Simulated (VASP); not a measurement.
## VASP 6.6.1 run: AlP

INCAR

```
ISMEAR = -1
IBRION = -1
GGA = AM
NELM = 120
SIGMA = 0.02
ISIF = 2
LWAVE = .FALSE.
LREAL = .FALSE.
LASPH = .TRUE.
ENCUT = 520
PREC = Accurate
LCHARG = .FALSE.
EDIFF = 1E-7
TIME = 0.2
ALGO = Damped
NBANDS = 28
NSW = 0
```

KPOINTS

```
KPOINTS created by Atomic Simulation Environment
0
Gamma
8 8 8
0 0 0
```

POSCAR

```
Al P
 1.0000000000000000
     0.0242094445000000    2.7396351161000001    2.7396351161000001
     2.7396351161000001    0.0242094445000000    2.7396351161000001
     2.7396351161000001    2.7396351161000001    0.0242094445000000
 Al  P
   1   1
Cartesian
  0.0035792408960204  0.0035792408960204  0.0035792408960204
  1.3722906782789797  1.3722906782789797  1.3722906782789799
```

The recommended PBE PAW datasets give the neutral cell 8 valence electrons.

Command

```
mpirun -np 1 vasp_std
```

**Question.** Predict the outcome of this run.

**Answer.** It converged. Results: gap between bands v and c on the k mesh 1.45 eV; least direct gap on the k mesh 3.25 eV; pressure 1.0 GPa. Band v is the last that the valence electrons fill when counted band by band, and c is the next.

OSZICAR

```
N       E                     dE             d eps       ncg     rms           ort
DAV:   1     0.183416791671E+02    0.18342E+02   -0.42514E+03  1820   0.290E+02
DAV:   2    -0.931549654111E+01   -0.27657E+02   -0.24985E+02  1820   0.540E+01
DAV:   3    -0.108609859620E+02   -0.15455E+01   -0.14889E+01  1820   0.137E+01
DAV:   4    -0.109511255299E+02   -0.90140E-01   -0.88995E-01  1820   0.317E+00
DAV:   5    -0.109539042841E+02   -0.27788E-02   -0.27623E-02  1820   0.632E-01
SDA:   6    -0.103124597539E+02    0.64144E+00   -0.12569E+00  1820   0.628E+00   0.000E+00
DMP:   7    -0.104241637048E+02   -0.11170E+00   -0.12654E+00  1820   0.379E+00   0.489E+00
DMP:   8    -0.105276246949E+02   -0.10346E+00   -0.72718E-01  1820   0.155E+00   0.402E+00
DMP:   9    -0.105820155375E+02   -0.54391E-01   -0.27002E-01  1820   0.412E-01   0.181E+00
DMP:  10    -0.105994472949E+02   -0.17432E-01   -0.55975E-02  1820   0.751E-02   0.394E-01
...
DMP:  22    -0.106044381729E+02   -0.88411E-05   -0.57558E-05  1820   0.122E-04   0.320E-04
DMP:  23    -0.106044421463E+02   -0.39733E-05   -0.20034E-05  1820   0.368E-05   0.122E-04
DMP:  24    -0.106044432960E+02   -0.11498E-05   -0.50949E-06  1820   0.137E-05   0.228E-05
DMP:  25    -0.106044435003E+02   -0.20429E-06   -0.19762E-06  1820   0.106E-05  -0.143E-06
DMP:  26    -0.106044436126E+02   -0.11226E-06   -0.20015E-06  1820   0.910E-06   0.175E-06
DMP:  27    -0.106044437860E+02   -0.17340E-06   -0.18073E-06  1820   0.598E-06   0.588E-06
DMP:  28    -0.106044439521E+02   -0.16609E-06   -0.11501E-06  1820   0.293E-06   0.542E-06
DMP:  29    -0.106044440596E+02   -0.10759E-06   -0.52303E-07  1820   0.108E-06   0.295E-06
DMP:  30    -0.106044441112E+02   -0.51575E-07   -0.16918E-07  1820   0.336E-07   0.982E-07
   1 F= -.10604444E+02 E0= -.10604444E+02  d E =-.398962E-12
```

On sound settings PBE gives a gap of 1.53 eV on its mesh and a pressure of 2.4 GPa for the intended cell.

Run time: the VASP run behind this (2 atoms in its input) took 1.7 min on one MPI rank of Intel Xeon Platinum 8488C. The host was shared, so the time is rough.
